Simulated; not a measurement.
This log comes from an electronic-structure code, run on an ordered 8-atom cell of AlGa3Sb4 on the zincblende lattice (P-43m). Cell and atoms come from a relaxation with r2SCAN.

The cell:
```cif
data_structure
_symmetry_space_group_name_H-M 'P 1'
_symmetry_Int_Tables_number 1
_cell_length_a 6.1443
_cell_length_b 6.1443
_cell_length_c 6.1443
_cell_angle_alpha 90.000
_cell_angle_beta 90.000
_cell_angle_gamma 90.000
_cell_volume 231.96
loop_
_atom_site_label
_atom_site_type_symbol
_atom_site_fract_x
_atom_site_fract_y
_atom_site_fract_z
_atom_site_occupancy
Al1 Al 0.00000 0.00000 0.00000 1
Sb1 Sb 0.25061 0.25061 0.25061 1
Ga1 Ga 0.50000 0.50000 0.00000 1
Sb2 Sb 0.74939 0.74939 0.25061 1
Ga2 Ga 0.50000 0.00000 0.50000 1
Sb3 Sb 0.74939 0.25061 0.74939 1
Ga3 Ga 0.00000 0.50000 0.50000 1
Sb4 Sb 0.25061 0.74939 0.74939 1
```

Abridged output:
```
scf.n_extra_bands = 6 over 51 filled bands (N_el = 102.0): the run solves 57 bands
Pseudopotential: Al, paw, valence charge 3, recommended cutoff 420 eV (normal)
Pseudopotential: Sb, paw, valence charge 15, recommended cutoff 420 eV (normal)
Pseudopotential: Ga, paw, valence charge 13, recommended cutoff 420 eV (normal)
Functional definition: HSE06
Crystal: 8 atoms, lattice volume = 231.958 Å³
Basis set: ecut = 420 eV, 4553 PW (Γ)
Bands: 57, of which v1, the nominal top of the filled ones, is band 51 counted from 1 (50 counted from 0)
Symmetry: 24 space group operations
Space group: P-43m (ITA 215)
k-points: 4 of 8
[warm-up without exact exchange]
SCF 1 stopped early in 5 iterations: F = -37825.001097 eV  dr2 = 9.82e-7
[exact exchange on]
Exchange kernel: α = 0.2500, screened, ω = 0.2079 Å⁻¹, Wigner–Seitz truncation, v(0) = 986.5168 eV·Å³, q-mesh 2×2×2
SCF 2 stopped early in 7 iterations: F = -37844.494998 eV  dr2 = 3.54e-6
hybrid outer 1: dexx = +3.634e-2 eV, tail = 1.79e-4 eV
SCF 3 converged in 7 iterations: F = -37844.494182 eV  dr2 = 1.18e-9
hybrid outer 2: dexx = +5.076e-6 eV, tail = 7.42e-8 eV, Δε = 3.16e-3 eV, ΔF = 9.36e-4 eV/Å
NSCF: frozen V_eff on 4 k-points
Free energy (F): -37844.494181 eV
Fermi energy:    6.864191 eV
--- Forces (eV/Å), atoms counted from 1 ---
  atom   1  Al      0.00000      0.00000      0.00000
  atom   2  Sb    -0.01847    -0.01847    -0.01847
  atom   3  Ga      0.00000      0.00000      0.00000
  atom   4  Sb      0.01847      0.01847    -0.01847
  atom   5  Ga      0.00000      0.00000      0.00000
  atom   6  Sb      0.01847    -0.01847      0.01847
  atom   7  Ga      0.00000      0.00000      0.00000
  atom   8  Sb    -0.01847      0.01847      0.01847
--- Stress (GPa, compression-positive) ---
        0.294378       0.000000       0.000000
        0.000000       0.294378       0.000000
        0.000000       0.000000       0.294378
  P = ⅓ Tr σ = 0.2944 GPa (2.944 kbar)
--- Band table (eV) ---
  k-point 0: bands = […, 4.2210, 4.2210, 4.2210, 6.8642, 6.8642, 6.8642, 7.9443, 8.3241, 8.3241, 8.6785, …]
  k-point 1: bands = […, 3.6580, 3.6580, 5.1392, 5.1392, 5.2277, 5.2277, 8.7324, 8.9204, 10.3410, 10.3574, …]
  k-point 2: bands = […, 3.6018, 3.6219, 5.6241, 5.6241, 5.6251, 5.6658, 9.5145, 9.6352, 9.6352, 9.9800, …]
  k-point 3: bands = […, 5.6667, 5.7013, 5.7013, 5.7435, 5.7435, 5.7435, 7.9551, 7.9551, 7.9551, 8.7763, …]
```

bands.tsv, columns around the gap (it counts bands from 0):
```tsv
# k_distance	band_46	band_47	band_48	band_49	band_50	band_51	band_52	band_53	band_54
# fermi_ev = 6.864191
# [0, 0, 0] at k_distance = 0.000000
# [0, 0.5, 0] at k_distance = 0.511305
# [0.5, 0.5, 0] at k_distance = 1.022609
# [0.5, 0.5, 0.5] at k_distance = 1.533914
# levels_relative_to = fermi_ev
0.000	-2.643	-2.643	0.000	0.000	0.000	1.080	1.460	1.460	1.814
0.511	-3.206	-1.725	-1.725	-1.636	-1.636	1.868	2.056	3.477	3.493
1.023	-3.242	-1.240	-1.240	-1.239	-1.198	2.650	2.771	2.771	3.116
1.534	-1.163	-1.163	-1.121	-1.121	-1.121	1.091	1.091	1.091	1.912
```
In order the rows are Γ, X, M, R.

Task: What input produced it? Give the YAML.

Result:
```yaml
crystal:
  # lattice and atoms as above
kpoints:
  mp_grid: { grid: [2, 2, 2] }
  band_path:
    path: [[0.0, 0.0, 0.0], [0.0, 0.5, 0.0], [0.5, 0.5, 0.0], [0.5, 0.5, 0.5]]
    npoints: 1
hamiltonian:
  xc: hse06
scf:
  occupations: { method: fixed }
  n_extra_bands: 6
output:
  forces: true
  stress: true
  eigenvalues: true
```
A single point prints forces and stress when the output block asks for them. The exchange loop shows exact exchange. Keys that only write grids to files are left aside. This is the file that was run, less any keys that only write grids; thresholds and some counts can't be read off the log exactly.

Run as `dft run input.yaml --threads 4 --pin off --max-ram 6451MiB --backend cpu --events-out ev --progress --plain --runs-dir out`. Wall time 24 s on 4 threads of Intel(R) Xeon(R) 6975P-C (Granite Rapids) (shared host), load about 0.2 per core; peak host memory 1.7 GiB.

The cell comes from a prototype generator: it can be a known phase or a hypothetical one. Spin polarisation is off.

Spin-orbit coupling is left out, which matters wherever the heavy atoms make up the band edges.

The stress of a hybrid is loosely converged in these runs.

The meshes of the hybrids are coarse, so their gaps aren't converged to the digits shown.
